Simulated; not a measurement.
# LaSi2 (ThSi2 type): from the first guess to the electronic structure, part 2 of 2

What volume does LaSi2 (ThSi2 type) take, and is it a metal or an insulator at this level? The pressure is brought towards zero step by step, and the electronic structure follows.

DFT PBE, scalar-relativistic, plane waves, PAW. The steps go on from the part before.

### Step 4. Bands and density of states at the final cell

Input file input.yaml:

```yaml
crystal:
  lattice:
    - [-2.1656487444, 2.1656487444, 6.9553352675]
    - [2.1656487444, -2.1656487444, 6.9553352675]
    - [2.1656487444, 2.1656487444, -6.9553352675]
  atoms:
    - { symbol: La, position: [0.0, 0.0, 0.0] }
    - { symbol: La, position: [0.75, 0.25, 0.5] }
    - { symbol: Si, position: [0.4151460367, 0.4151460367, 0.0] }
    - { symbol: Si, position: [0.1651460367, 0.6651460367, 0.5] }
    - { symbol: Si, position: [0.3348539633, 0.8348539633, 0.5] }
    - { symbol: Si, position: [0.5848539633, 0.5848539633, 0.0] }
basis:
  ecutwfc: 420
  ecutrho_ratio: 4
kpoints:
  mp_grid: { grid: [10, 10, 10] }
  band_path:
    path:
      - [[0.0, 0.0, 0.0], [0.0, 0.0, 0.5], [0.25, 0.25, 0.25], [0.0, 0.5, 0.0], [0.0, 0.0, 0.0], [0.5, 0.5, -0.5], [0.27423706, 0.72576294, -0.27423706]]
      - [[-0.27423706, 0.27423706, 0.27423706], [0.0, 0.0, 0.0]]
      - [[0.0, 0.0, 0.5], [-0.04847412, 0.04847412, 0.5]]
      - [[0.5, 0.5, -0.04847412], [0.5, 0.5, -0.5]]
    npoints: 14
hamiltonian:
  xc: pbe
scf:
  occupations: { method: gaussian, width: 0.05 }
  n_extra_bands: 21
output:
  forces: true
  stress: true
  eigenvalues: true
  populations: true
  hubbard: { sites: [{ species: La, l: f }] }
  dos: { projected: true, de: 0.02, nscf_kmesh: { grid: [15, 15, 15] } }
  bader: true
  write_density: true
  write_potential: true
  elf: true
  volumetric_format: npy
```

Command:

```sh
$ dft run input.yaml --threads 4 --pin off --max-ram 8192MiB --backend cpu --events-out ev --progress --plain --runs-dir out
```

Output:

```text
Warning: RAYON_NUM_THREADS=4 ignored (pool sized by the plan → 4); use --threads N
basis.fft_grid_basis auto: the FFT boxes are laid along the combinations [[1, -1, 0], [0, 1, 0], [1, 0, 1]] of the cell's own vectors, 6.125, 7.600 and 4.331 Å long. The dense box has 45×54×30 points. Along the cell's own vectors, as sized, it would have 54×54×54, 2.16 times as many. Of the 16 symmetry operations that the crystal satisfies within crystal.symmetry.tolerance (time reversal apart; of a slab, those that keep its plane) the dense box along the cell's own vectors carries 16, and the one as laid loses 14 of those. basis.fft_grid_basis: typed keeps the cell's own vectors: state it where this run's energies or levels are differenced outside the engine with another run's, or held beside a run that keeps those vectors. Those combinations have planes normal to reciprocal vector 3, as the cell's own vectors have. Each planar average written beside output.write_density, output.write_potential has a row for each plane of the box: 30. The volumetric files lie along those combinations, not along the cell's own vectors: a cube or XSF file states them, and fields.json those of NumPy files.
La: projections on atomic orbitals take those of the free atom [Kr 4d10] 4f0 5s2 5p6 5d1 6s2, of charge +0.00 (hamiltonian.pseudopotentials.projection_atoms); the dataset's partial waves leave at most 1.9e-5 of an orbital's norm unspanned inside its sphere
scf.n_extra_bands = 21 over 19 filled bands (N_el = 38.0): the run solves 40 bands
Engine: dft, x86_64-unknown-linux-gnu
Pseudopotentials: kind: paw
Pseudopotential: La, paw, valence charge 11, recommended cutoff 420 eV (normal), La.paw
Pseudopotential: Si, paw, valence charge 4, recommended cutoff 420 eV (normal), Si.paw
Functional definition: PBE
  parameter kappa = 0.804
  parameter beta = 0.06672455060314922
  exchange = pbe_x(kappa = kappa, mu = beta*pi^2/3)
  correlation = pbe_c(beta = beta)
Crystal: 6 atoms, lattice volume = 130.483 Å³
Basis set: ecut = 420 eV, 2535 PW (Γ), FFT grids on a1−a2, a2, a1+a3, exchange–correlation on 90×108×60 points (8 copies of the dense FFT grid, shifted against one another)
Bands: 40, of which v1, the nominal top of the filled ones, is band 19 counted from 1 (18 counted from 0)
Symmetry: 16 space group operations
Space group: I41/amd (ITA 141), of the structure as read, at distance tolerance 5.1e-5 Å
k-points: 102 of 1000
Non-local potential: La, projectors of the file, l = 0: 3, l = 1: 2, l = 2: 2, l = 3: 3
Non-local potential: Si, projectors of the file, l = 0: 2, l = 1: 2, l = 2: 2
PAW form: soft (Blöchl's): semilocal exchange-correlation on the pseudo side does not see the compensation charge
PAW one-centre angular grid: La, 590 points (default); XC on 64 Gauss nodes
PAW one-centre angular grid: Si, 110 points (default); XC on 64 Gauss nodes
Initial density: superposition of atomic densities (neutral atoms: chi_scale 0, normalization atom), corrected by the library's trained network
Initial wavefunctions: pseudopotential atomic-orbital guess
Functional: x = pbe(κ = 0.804, μ = 0.2195149727645171), c = pbe(β = 0.06672455060314922)
SCF iter   1: F=—  HF=-15047.419079 eV  |F-HF|=—  |Δ(HF+E_count)|=         —  Δρ=1.76e-3  dr2=2.51e-3  ethr=1.77e-3  ⟨swp⟩=5.9  Hψ=18957  notcnv=0  defer=175
preconditioner: auto → Kerker (q_TF=auto, 2.221 Å⁻¹)  [metal: Δε(μ)=0.026 eV  Ē_g=10.915 eV  σ=0.050 eV  W_gap=0.29  n_scr=24 (ndim 8)  ℏωp=19.0 eV  f_vac=0.000  D(μ)=2.96/eV (n_scr^D=20)]
SCF iter   2: F=—  HF=-15047.418844 eV  |F-HF|=—  |Δ(HF+E_count)|=   2.34e-4  Δρ=9.93e-4  dr2=7.21e-4  ethr=6.61e-6  ⟨swp⟩=2.0  Hψ=6498  notcnv=0  defer=421
SCF iter   3: F=—  HF=-15047.419173 eV  |F-HF|=—  |Δ(HF+E_count)|=   3.29e-4  Δρ=2.14e-4  dr2=6.14e-5  ethr=1.90e-6  ⟨swp⟩=2.6  Hψ=4530  notcnv=0  defer=421
SCF iter   4: F=—  HF=-15047.419252 eV  |F-HF|=—  |Δ(HF+E_count)|=   7.86e-5  Δρ=7.84e-5  dr2=7.75e-6  ethr=1.62e-7  ⟨swp⟩=2.5  Hψ=3523  notcnv=0  defer=421
SCF iter   5: F=—  HF=-15047.419252 eV  |F-HF|=—  |Δ(HF+E_count)|=   7.95e-7  Δρ=1.14e-5  dr2=1.24e-7  ethr=2.04e-8  ⟨swp⟩=3.0  Hψ=4504  notcnv=0  defer=421
SCF iter   6: F=-15047.419252 eV  HF=-15047.419252 eV  |F-HF|=3.24e-9  |Δ(HF+E_count)|=   9.27e-8  Δρ=2.98e-6  dr2=1.09e-8  ethr=2.63e-10  ⟨swp⟩=12.5  Hψ=26920  notcnv=0
SCF 1 converged in 6 iterations: F = -15047.419252 eV  dr2 = 1.09e-8
NSCF: frozen V_eff on 130 k-points
NSCF: frozen V_eff on 288 k-points
SCF converged after 6 iterations
Free energy (F): -15047.419252 eV
Harris-Foulkes:  -15047.419252 eV  (|F-HF|=3.24e-9)
Internal energy: -15047.415595 eV  (E = F + TS)
E sigma→0 (E₀):  -15047.417424 eV
Entropy (-TS):   -0.003657 eV (-0.610 meV/atom)
Fermi energy:    10.879573 eV
--- Per-component energies (eV) ---
  E_band       = -11.949645
  E_kinetic    = 548.227904
  E_local      = -673.414695  (includes V_loc(G=0)·N_el)
  E_nonlocal   = 294.336137
  E_hartree    = 220.933689
  E_xc         = -502.082170
  E_vxc        = -485.816437  (∫ρ·V_xc dr)
  E_paw        = -12884.030224  (= ΣΔE_a)
  E_vpaw       = -137.151652  (= ΣTr[D̂ρ^β])
  E_aug_tail   = 0.000024  (compensation charges beyond the density's cutoff)
  E_ewald      = -2051.386260
  E_smearing   = -0.003657  (= −TS)
  E_closure    = -0.000000  (closes the sum)
  Σ components = -15047.419252   (vs F -15047.419252, Δ=0.00e0)
--- Forces (eV/Å), atoms counted from 1 ---
  atom   1  La    -0.00000000     0.00000000     0.00000000
  atom   2  La    -0.00000000     0.00000000     0.00000000
  atom   3  Si     0.00000000     0.00000000    -0.00044375
  atom   4  Si    -0.00000000    -0.00000000    -0.00044375
  atom   5  Si     0.00000000     0.00000000     0.00044375
  atom   6  Si    -0.00000000     0.00000000     0.00044375
  max |Σ_I F_I| component: 7.81e-18 eV/Å
--- Stress (GPa, compression-positive) ---
        0.026756       0.000000       0.000000
        0.000000       0.026756       0.000000
        0.000000       0.000000       0.005484
  P = ⅓ Tr σ = 0.0197 GPa (0.197 kbar)
--- Band table (eV; the first three rows and the last of 102) ---
  k-point 0: bands = ["-21.6694", "-21.6174", "-5.8718", "-5.3830", "-5.3830", "-5.3622", "-5.3622", "-5.2142", "-0.3934", "2.2473", "2.7230", "7.3182", "7.3182", "8.1073", "8.2491", "8.5754", "8.5754", "9.8820", "10.1538", "10.9242", "11.5654", "12.0381", "12.0381", "12.1734", "12.1734", "12.2089", "12.7648", "13.0960", "13.1576", "13.2169", "13.2459", "13.2459", "13.3260", "13.3295", "13.3295", "13.6568", "13.7213", "13.7807", "13.7807", "13.9220"]
  k-point 1: bands = ["-21.6653", "-21.6161", "-5.8420", "-5.4210", "-5.4194", "-5.4120", "-5.3878", "-5.2091", "-0.1945", "2.2444", "2.8056", "6.7126", "6.7413", "8.0262", "8.3586", "8.7062", "8.9614", "10.2674", "10.3297", "10.7933", "11.3095", "11.3311", "11.8454", "12.3138", "12.3389", "12.5912", "12.6227", "13.1514", "13.1868", "13.2060", "13.2172", "13.2641", "13.2874", "13.3208", "13.3472", "13.3616", "13.5511", "13.6256", "13.8762", "14.1945"]
  k-point 2: bands = ["-21.6544", "-21.6130", "-5.7660", "-5.5372", "-5.5072", "-5.4780", "-5.4492", "-5.2116", "0.2792", "2.2888", "2.7898", "5.9838", "6.1505", "7.3244", "8.1529", "8.9174", "9.7294", "10.3084", "10.6678", "10.7247", "10.7632", "10.9624", "12.0862", "12.6367", "12.7565", "12.7913", "12.8008", "13.1285", "13.1518", "13.1762", "13.1814", "13.1927", "13.2850", "13.3235", "13.4089", "13.4788", "13.4977", "13.8457", "14.3549", "14.6934"]
  k-point 101: bands = ["-21.6435", "-21.6435", "-5.5674", "-5.5674", "-5.4452", "-5.4452", "-5.2980", "-5.2980", "0.4678", "0.4678", "5.2950", "5.2950", "7.3647", "7.3647", "8.4899", "8.4899", "8.5884", "8.5884", "11.1417", "11.1417", "11.8467", "11.8467", "12.5268", "12.5268", "12.7442", "12.7442", "12.8498", "12.8498", "13.2103", "13.2103", "13.2856", "13.2856", "13.3460", "13.3460", "13.5152", "13.5152", "13.9530", "13.9530", "14.4173", "14.4173"]
--- Löwdin populations: 6 sites ---
  site symbol       q [e]
     0     La     10.8009
     1     La     10.8009
     2     Si      4.0374
     3     Si      4.0374
     4     Si      4.0374
     5     Si      4.0374
  spilling = 0.006542 (of n_electrons = 38.000000)
--- Bader charges: 6 sites ---
  site symbol  charge [e]  shift [e]
     0     La      1.3340     0.0000
     1     La      1.3340     0.0000
     2     Si     -0.6670     0.0000
     3     Si     -0.6670     0.0000
     4     Si     -0.6670     0.0000
     5     Si     -0.6670     0.0000
  estimated error of the sums over rays = 7.8e-4 e
--- Occupation matrices: 2 shells (Löwdin-built; ε = 2.00e-2, provisional) ---
  La0 f_4F: site group D2d (-42m)
  La0 f_4F -      Tr n = 0.1124  λ = 0.010 0.010 0.014 0.015 0.021 0.021 0.022  [7× z3 0.14 E(0.57)]
  La1 f_4F: site group D2d (-42m)
  La1 f_4F -      Tr n = 0.1124  λ = 0.010 0.010 0.014 0.015 0.021 0.021 0.022  [7× z3 0.14 E(0.57)]
  Tr n, λ and their labels are of the run-group-symmetrised matrices; stabiliser: 32 of 32 elements of G0×{1,Θ} (closed), max defect 6.6e-17 at τ = 4.2e-3
```

It took 42 s on 4 threads of Intel Xeon Platinum 8488C (Sapphire Rapids), shared host; peak memory 1.2 GiB.

In short: volume 21.747 Å³/atom, pressure 0.02 GPa, no gap.

Band energies at the corners of the path (eV from the Fermi level), the three nearest on each side:

```tsv
point	filled	empty
Γ	-2.30 -1.00 -0.73	0.04 0.69 1.16
X	-2.76 -1.87 -1.87	0.70 0.70 1.73
P	-2.76 -1.86 -1.86	0.58 0.58 1.88
N	-1.03 -0.95 -0.77	0.65 1.21 1.75
M	-2.39 -2.29 -2.29	0.26 0.26 0.97
S	-1.95 -1.41 -0.92	0.21 0.86 1.33
S0	-1.95 -1.41 -0.92	0.21 0.86 1.33
R	-2.75 -1.90 -1.90	0.67 0.67 1.73
G	-2.75 -1.90 -1.90	0.67 0.67 1.73
```

Bands that cross the Fermi level on the path (counted from 0), with the number of crossings: 18: 6, 19: 14, 20: 2.

States per cell in windows of 1 eV (zero at the Fermi level), total and by projection:

```tsv
from	to	total	La 4f	Si 3p	La 5d	Si 3s
-7	-6	0.80	0.01	0.35	0.07	0.34
-6	-5	1.23	0.01	0.67	0.10	0.37
-5	-4	1.68	0.02	1.26	0.19	0.09
-4	-3	3.23	0.03	2.42	0.45	0.08
-3	-2	3.17	0.04	2.03	0.81	0.07
-2	-1	3.76	0.09	1.87	1.49	0.15
-1	0	2.23	0.20	0.75	0.83	0.32
0	1	3.77	0.79	1.02	1.23	0.41
1	2	7.74	4.55	0.82	1.56	0.23
2	3	23.33	19.87	0.68	1.93	0.47
```

Below -7 eV the file holds 4.8 more states, down to its end at -10 eV.

Axes a, b and c in the maps are those of this run's conventional cell (a, b, c = 4.331, 4.331, 13.911 Å).

Density in a lattice plane of the grid's cell (edges 4.33 and 13.91 Å, at 0.000 of the third edge), which holds La and Si.

Ten even steps from '0' (0.07 e/Å³) to '9' (1.66 e/Å³):
```
96100016
00000000
00000000
00169610
00398930
00169610
11000001
01100011
12100012
21000001
11100011
01211121
11210121
00111110
00012100
00121210
00110110
00011100
96100016
89300039
```
Columns run along the first of these edges and rows up along the second, over one cell in 8 and 20 even steps from the bottom left corner. Atoms in the plane (fractional): La at (0.00, 0.00), La at (0.50, 0.75), Si at (0.00, 0.42), Si at (0.50, 0.17), Si at (0.50, 0.33), Si at (0.00, 0.58).

ELF in the same plane.

Ten even steps from ' ' (0.00) to '@' (0.84):
```
@@@@==..::..==@@
::..  ..::..  ..
::..  ..::..  ..
::..==@@@@@@==..
....####  ####..
==::--@@@@@@--::
##%%==::::::==%%
==**@@**::**@@**
==##@@++::++@@##
@@%%++::..::++%%
==++**======**++
==++%%%%%%%%%%++
##%%%%++==++%%%%
====++++==++++==
..::**%%@@%%**::
::++@@##==##@@++
::**@@**==**@@**
::..==%%%%%%==..
@@@@--::==::--@@
  ####......####
```
Columns run along the first of these edges and rows up along the second, over one cell in 8 and 20 even steps from the bottom left corner. Atoms in the plane (fractional): La at (0.00, 0.00), La at (0.50, 0.75), Si at (0.00, 0.42), Si at (0.50, 0.17), Si at (0.50, 0.33), Si at (0.00, 0.58).

Both are smooth fields of the valence electrons: close to the nuclei they are not physical.

Maxima of ELF outside the ion cores: 0.85 beside Si, off the lines to its neighbours, 1.0 Å from Si; 0.83 on the Si–Si line, 1.2 Å from Si.

### Step 5. What came out

The summary covers parts 1 to 2. Changes of volume or cell count from the first structure of part 1.

| quantity | value |
| --- | --- |
| space group | I4_1/amd (No. 141) |
| conventional cell | a = 4.331 Å, b = 4.331 Å, c = 13.911 Å, α = 90.00°, β = 90.00°, γ = 90.00° |
| volume | 21.747 Å³/atom |
| pressure | 0.02 GPa |
| gap | none (metal) |
| states at the Fermi level | 3.3 per eV per cell |
| Bader charges | La +1.33; Si -0.67 e |
| highest ELF outside the cores | 0.85, about 1.0 Å from Si |

What this shows: From the first run shown, the volume went from 21.21 to 21.75 Å³/atom (+2.5 %) in one relaxation, where the pressure is zero within 0.02 GPa. Bands cross the Fermi level, so it is a metal at this level; the largest share of the states at the Fermi level is La 5d (36 % of the projected weight, then Si 3p with 34 %). La gives up the most charge, +1.33 e by Bader's partition. A measured lattice constant a of LaSi2 is 4.322 Å (a printed reference work, data compilation, original work of 1971); the calculated 4.331 Å misses it by +0.2 %. The calculation is for 0 K without zero-point motion. A measured lattice constant c of LaSi2 is 13.86 Å (a printed reference work, data compilation, original work of 1971); the calculated 13.911 Å misses it by +0.4 %.
